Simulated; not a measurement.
## What DFT gives for Li$_{2}$CoCl$_{4}$

```yaml
crystal:
  lattice:
    - [3.75932, 0.00000, 0.00000]
    - [0.00000, 10.72214, 0.00000]
    - [-0.31627, 0.00000, 6.35310]
  atoms:
    - { symbol: Co, position: [0.00000, 0.00000, 0.00000] }
    - { symbol: Co, position: [0.00000, 0.50000, 0.50000] }
    - { symbol: Li, position: [0.51280, 0.18260, 0.42720] }
    - { symbol: Li, position: [0.48720, 0.68260, 0.07280] }
    - { symbol: Li, position: [0.48720, 0.81740, 0.57280] }
    - { symbol: Li, position: [0.51280, 0.31740, 0.92720] }
    - { symbol: Cl, position: [0.56270, 0.45070, 0.26190] }
    - { symbol: Cl, position: [0.43730, 0.95070, 0.23810] }
    - { symbol: Cl, position: [0.43730, 0.54930, 0.73810] }
    - { symbol: Cl, position: [0.56270, 0.04930, 0.76190] }
    - { symbol: Cl, position: [0.00610, 0.19220, 0.13670] }
    - { symbol: Cl, position: [0.99390, 0.69220, 0.36330] }
    - { symbol: Cl, position: [0.99390, 0.80780, 0.86330] }
    - { symbol: Cl, position: [0.00610, 0.30780, 0.63670] }
```

Method: PBE, collinear spin; PAW, plane waves to 420 eV, 5×2×3 Γ-centred mesh, fermi-dirac occupations (width 0.1 eV), atoms fixed.

Magnetic state (reached from a saved solution, and it need not be the lowest): Co1 up, Co2 up.

(1) What is the band gap?

(2) Which orbitals make up the band edges?

(3) What is the formation energy?

(4) Is the cell too large or too small?

Origin: a known structure type with other elements, at an estimated volume, so it need not be a known compound. Caveats: gaps of Fe, Co and Ni magnets come out low on these datasets.

Results:

(1) The gap is 0.40 eV, indirect or between spins (the least direct gap found is 0.61 eV).

(2) Within 0.7 eV of the edges, the states project mainly on Co d (86 %) and Cl p (12 %) below the gap and on Co d (57 %) and Cl p (38 %) above it.

(3) -1.21 eV an atom against the elements' usual phases (free molecules for gases, crystals otherwise, with no correction for O₂ or N₂), so it is bound against them; other compounds may still compete. Relaxing would lower it.

(4) The pressure is 1.1 GPa (compression positive), so with the atoms held at these fractions the cell would first expand. The principal stresses -0.3, 1.1, 2.4 GPa differ, so its shape would change too.

The run behind this (14 atoms in its input) took 65 s of wall time on 2 threads (processor not recorded). The program was a development build.
